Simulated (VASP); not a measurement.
A VASP 6.6.1 single-point calculation on BAs

INCAR

```
NBANDS = 11
PREC = Accurate
LREAL = .FALSE.
ISMEAR = -1
LASPH = .TRUE.
ISIF = 2
EDIFF = 1E-7
ENCUT = 520
IBRION = -1
NSW = 0
LCHARG = .FALSE.
ALGO = VeryFast
LWAVE = .FALSE.
SIGMA = 0.02
NELM = 88
GGA = CA
```

KPOINTS

```
KPOINTS created by Atomic Simulation Environment
0
Gamma
8 8 8
0 0 0
```

POSCAR

```
B  As
 1.0000000000000000
    -0.0494000000000000    2.3109999999999999    2.2559999999999998
     2.2654000000000001    0.0098000000000000    2.1968000000000001
     2.2911000000000001    2.2776000000000001   -0.0160000000000000
 B   As
   1   1
Cartesian
  2.2155940100000002  2.3102367400000001  4.4252347199999997
  2.2482461499999999  2.2614999199999999  2.1752489599999998
```

The recommended LDA PAW datasets give the neutral cell 8 valence electrons.

Command

```
mpirun -np 1 vasp_std
```

OSZICAR

```
N       E                     dE             d eps       ncg     rms          rms(c)
RMM:   1     0.220538454553E+02    0.22054E+02   -0.17354E+03  2860   0.455E+02
RMM:   2    -0.604788099151E+01   -0.28102E+02   -0.23529E+02  2860   0.893E+01
RMM:   3    -0.105965637766E+02   -0.45487E+01   -0.29877E+01  2860   0.264E+01
RMM:   4    -0.113291233061E+02   -0.73256E+00   -0.37939E+00  2860   0.104E+01
RMM:   5    -0.114141814349E+02   -0.85058E-01   -0.46207E-01  2860   0.305E+00
RMM:   6    -0.114268845460E+02   -0.12703E-01   -0.59998E-02  2860   0.103E+00
RMM:   7    -0.114287581391E+02   -0.18736E-02   -0.10589E-02  2860   0.320E-01
RMM:   8    -0.114289704586E+02   -0.21232E-03   -0.14456E-03  2860   0.103E-01
RMM:   9    -0.114289946898E+02   -0.24231E-04   -0.18031E-04  7028   0.311E-02
RMM:  10    -0.114289976552E+02   -0.29654E-05   -0.22607E-05  6344   0.949E-03
RMM:  11    -0.114289978838E+02   -0.22864E-06   -0.20025E-06  5772   0.265E-03
RMM:  12    -0.114289979141E+02   -0.30326E-07   -0.30540E-07  5205   0.815E-04    0.418E+00
RMM:  13    -0.111761306345E+02    0.25287E+00   -0.16195E-01 10714   0.187E+00    0.202E+00
RMM:  14    -0.111631567258E+02    0.12974E-01   -0.50363E-03  7994   0.395E-01    0.995E-01
RMM:  15    -0.111599504944E+02    0.32062E-02   -0.16837E-03  6419   0.329E-01    0.411E-02
RMM:  16    -0.111599513838E+02   -0.88941E-06   -0.57304E-05  6636   0.622E-02    0.267E-02
RMM:  17    -0.111599518503E+02   -0.46647E-06   -0.36092E-06  6775   0.151E-02    0.911E-03
RMM:  18    -0.111599518990E+02   -0.48755E-07   -0.19138E-07  6089   0.326E-03
   1 F= -.11159952E+02 E0= -.11159423E+02  d E =-.105842E-02
```

From OUTCAR

```
k-points           NKPTS =    260   k-points in BZ     NKDIM =    260   number of bands    NBANDS=     11

   NELECT =       8.0000    total number of electrons

   dimension x,y,z NGX =    24 NGY =   24 NGZ =   24
   dimension x,y,z NGXF=    48 NGYF=   48 NGZF=   48

  energy-cutoff  :      520.00
  volume of cell :       23.55
      direct lattice vectors                 reciprocal lattice vectors
    -0.049400000  2.311000000  2.256000000    -0.212448708  0.215240252  0.218122700
     2.265400000  0.009800000  2.196800000     0.219736974 -0.219426579  0.229587691
     2.291100000  2.277600000 -0.016000000     0.214618696  0.221606146 -0.222309238

 k-points in reciprocal lattice and weights: KPOINTS created by Atomic Simulation Env
   0.00000000  0.00000000  0.00000000       0.002
   0.12500000 -0.00000000 -0.00000000       0.004
   0.25000000 -0.00000000 -0.00000000       0.004
   0.37500000 -0.00000000  0.00000000       0.004
   0.50000000 -0.00000000 -0.00000000       0.002
   0.00000000  0.12500000 -0.00000000       0.004
   0.12500000  0.12500000 -0.00000000       0.004
   0.25000000  0.12500000 -0.00000000       0.004
   ...

 E-fermi :   7.8455

 k-point     1 :       0.0000    0.0000    0.0000
  band No.  band energies     occupation
      1      -8.4304      2.00000
      2       7.2381      2.00000
      3       7.9956      0.00110
      4       8.2146      0.00000
      5      11.8375      0.00000
      6      15.1227      0.00000
      7      15.4240      0.00000
      8      16.3297      0.00000
      9      16.6295      0.00000
     10      16.9333      0.00000
     11      17.3776      0.00000

 k-point     2 :       0.1250   -0.0000   -0.0000
  band No.  band energies     occupation
      1      -8.1382      2.00000
      2       5.4719      2.00000
      3       7.9219      0.04286
      4       8.1534      0.00000
      5      12.6982      0.00000
      6      14.0243      0.00000
      7      14.4571      0.00000
      8      15.7024      0.00000
      9      16.6766      0.00000
     10      17.5115      0.00000
     11      17.9718      0.00000

 k-point     3 :       0.2500   -0.0000   -0.0000
  band No.  band energies     occupation
      1      -7.2742      2.00000
      2       2.3660      2.00000
      3       8.0187      0.00035
      4       8.1986      0.00000
      5      12.0654      0.00000
      6      12.5111      0.00000
      7      12.9962      0.00000
      8      14.8730      0.00000
      9      18.0965      0.00000
     10      19.2956      0.00000
     11      19.6647      0.00000

 k-point     4 :       0.3750   -0.0000    0.0000
  band No.  band energies     occupation
      1      -5.9152      2.00000
      2      -0.5343      2.00000
      3       8.3685      0.00000
      4       8.5637      0.00000
      5      10.3997      0.00000
      6      10.7953      0.00000
      7      12.7212      0.00000
      8      14.2776      0.00000
      9      20.2426      0.00000
     10      21.9254      0.00000
     11      22.2427      0.00000

 k-point     5 :       0.5000   -0.0000   -0.0000
  band No.  band energies     occupation
      1      -4.7855      2.00000
      2      -2.1991      2.00000
      3       8.9302      0.00000
      4       9.1353      0.00000
      5       9.4001      0.00000
      6       9.7079      0.00000
      7      12.6102      0.00000
      8      14.0558      0.00000
      9      21.5877      0.00000
     10      24.3799      0.00000
     11      26.8276      0.00000

 ...

  Total        0.0534647      0.0190295     -0.0130751      0.0284871     -0.1090455      0.1646698
  in kB        3.6370562      1.2945218     -0.8894633      1.9378997     -7.4180667     11.2020407
  external PRESSURE =       1.3473716 kB  Pullay stress =       0.0000000 kB

 POSITION                                       TOTAL-FORCE (eV/Angst)
 -----------------------------------------------------------------------------------
      2.21559      2.31024      4.42523         0.022029      0.036673     -0.015615
      2.24825      2.26150      2.17525        -0.022029     -0.036673      0.015615
 -----------------------------------------------------------------------------------
    total drift:                               -0.000016      0.000021     -0.000002

  FREE ENERGIE OF THE ION-ELECTRON SYSTEM (eV)
  ---------------------------------------------------
  free  energy   TOTEN  =       -11.1599518990 eV

  energy  without entropy=      -11.1588934838  energy(sigma->0) =      -11.15942269
```

It converged. Results: gap between bands v and c on the k mesh -5.27 eV (bands overlap: a metal); least direct gap on the k mesh 0.08 eV; pressure 0.1 GPa; largest force 0.05 eV/Å. Band v is the last that the valence electrons fill when counted band by band, and c is the next.

On sound settings LDA gives a gap of -5.27 eV on its mesh and a pressure of 0.1 GPa for the intended cell.

The run took about 34 s on one core of a shared host (Intel Xeon Platinum 8488C) and held 0.18 GiB at most.
